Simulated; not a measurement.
# Si5Mo2: competing structures

Level of theory: DFT PBE, scalar-relativistic, plane waves, PAW. Settings: cutoff 420 eV, Γ-centred meshes spaced at most about 0.3 Å⁻¹, and about 0.25 Å⁻¹ or finer for metals (2π included), Gaussian smearing. No spin polarisation.

Formation energies are uncorrected and refer to the elements' standard structures at the same level.

These are static total energies at zero pressure. The comparison covers the computed candidates alone. For metals, differences of a few meV/atom aren't resolved.

Invented guesses were relaxed alike, and ends that match in structure were merged. ΔE counts from the first row. Coordination counts Si atoms around Mo (those within 1.25 times the shortest such distance or 1.15 times the sum of covalent radii, 1.27 where that leaves under three; a plus sign parts nearer from farther groups; a slash parts the counts of unlike sites). The ends were matched against large subsets of the Crystallography Open Database and the Materials Project, so a missing match doesn't prove that a structure is unreported.

```tsv
#	reached from	type and space group	atoms	Å³/atom	coordination	ΔE (meV/atom)	gap on mesh (eV)	in databases
1	a relaxed cell, shaken at random and relaxed again	P1 (No. 1)	7	15.6	Mo 8/9	0	0.00	no match
2	random cell	Amm2 (No. 38)	7	15.9	Mo 9	289	0.00	no match
3	random cell	C2/m (No. 12)	7	15.6	Mo 8	314	0.00	no match
4	Ga2Te5 type (I4/m), changed on relaxing	I4/mmm (No. 139)	7	15.0	Mo 8	378	0.00	no match
5	B5W2 type (R-3m)	R-3m (No. 166)	7	14.2	Mo 13	402	0.00	no match
6	random cell	P-3m1 (No. 164)	7	14.6	Mo 3+6	410	0.00	no match
7	random cell	P6/mmm (No. 191)	7	14.1	Mo 6+6	443	0.00	no match
```

The lowest: Space group P1 (No. 1), triclinic, a = 4.582 Å, b = 4.645 Å, c = 5.894 Å, α = 72.1°, β = 70.7°, γ = 70.7°. Si on its first site has 2 Mo at 2.39–2.43 Å, 3 Si at 2.45–2.47 Å, 1 Si at 2.69 Å, 1 Mo at 2.88 Å and 2 Si at 2.90–3.04 Å; Si on its second site has 4 Si at 2.47–2.55 Å, 2 Mo at 2.49–2.53 Å, 1 Mo at 2.78 Å and 1 Si at 2.90 Å; Si on its third site has 3 Si at 2.44–2.60 Å, 4 Mo at 2.55–2.69 Å and 1 Si at 2.75 Å; around Si on its fourth site lie 3 Si at 2.55–2.75 Å and 4 Mo at 2.56–2.68 Å; Mo on its first site is surrounded by 8 Si at 2.39–2.67 Å; 2 more sites not described. Its energy over the elements is −0.10 eV/atom. Whether it is stable depends on the other phases of the system, which aren't compared here. An observed structure of this formula, if there is one, may be missing.

```cif
data_structure
_symmetry_space_group_name_H-M 'P1'
_symmetry_Int_Tables_number 1
_cell_length_a 4.5823
_cell_length_b 4.6447
_cell_length_c 5.8938
_cell_angle_alpha 72.113
_cell_angle_beta 70.664
_cell_angle_gamma 70.702
_cell_volume 108.93
loop_
_atom_site_label
_atom_site_type_symbol
_atom_site_symmetry_multiplicity
_atom_site_Wyckoff_symbol
_atom_site_fract_x
_atom_site_fract_y
_atom_site_fract_z
_atom_site_occupancy
Si1 Si 1 a 0.61696 0.62440 0.96083 1
Si2 Si 1 a 0.17277 0.31091 0.94796 1
Si3 Si 1 a 0.79126 0.81371 0.50981 1
Si4 Si 1 a 0.32643 0.31972 0.48860 1
Si5 Si 1 a 0.97582 0.82237 0.06927 1
Mo1 Mo 1 a 0.35286 0.88846 0.29137 1
Mo2 Mo 1 a 0.76390 0.22045 0.73216 1
```

The second: Space group Amm2 (No. 38), orthorhombic, a = 5.240 Å, b = 7.446 Å, c = 5.703 Å. Around Si on a site of symmetry m lie 1 Si at 2.32 Å, 1 Si at 2.46 Å, 2 Si at 2.66 Å, 4 Mo at 2.72–2.78 Å and 3 Si at 2.94–3.03 Å; around Si on a second site of symmetry m lie 4 Mo at 2.66–2.69 Å, 2 Si at 2.66 Å and 2 Si at 2.85 Å; Si on a site of symmetry mm2 has 2 Si at 2.32 Å, 2 Si at 2.46 Å and 2 Mo at 2.51 Å; around Mo lie 9 Si at 2.51–2.78 Å and 2 Mo at 2.56–2.68 Å. Counting Si atoms around Mo, the first has Mo 8/9 and the second has Mo 9. The first holds Si–Si bonds in all directions (shortest 2.44 Å); the second holds Si–Si nets (shortest 2.32 Å). Cells relaxed within their symmetry can be saddle points. Some candidate types were left out of the draw beforehand, so a known form may be missing.
